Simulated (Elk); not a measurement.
## A metal with nuclear charge 76.91 (Os–Ir)

Fractional nuclear charges stand for the mean of neighbouring elements (the virtual-crystal approximation); no such atom exists.

Elk 11.2.3 (with local patches), all-electron APW+lo, LDA, scalar-relativistic bands, R·Kmax = 7.5, lmax = 8, energies extrapolated to zero smearing, Fermi–Dirac smearing of 0.054 eV, spheres of 2.29 bohr, meshes bcc 18×18×18, fcc 18×18×18, hcp 17×17×9; all structures at 12.75 Å³/atom, hcp at c/a = 1.62. For eight real non-magnetic metals such differences agreed with a second LAPW code within 2 meV/atom on the same meshes, but the meshes themselves leave up to 10 meV/atom. N(EF) comes from the interpolated density of states. The volume was set, not relaxed.

```csv
structure,"E − E(bcc, no spin) (meV/atom)","N(EF), interpolated DOS (states/eV/atom)"
bcc,0.0,?
fcc,-878.5,0.74
hcp,-784.9,?
```

(1) What belongs in the row "hcp", column "N(EF), interpolated DOS (states/eV/atom)"?

(2) What belongs in the row "bcc", column "N(EF), interpolated DOS (states/eV/atom)"?

Results:

(1) 0.93.

(2) 1.78.

Run times: 3 timed runs behind this took 54 s to 2.1 min of wall time each, on one thread of Arm Neoverse N1. Launch command: `OMP_NUM_THREADS=1 elk`. The hosts were shared, so the times are rough.
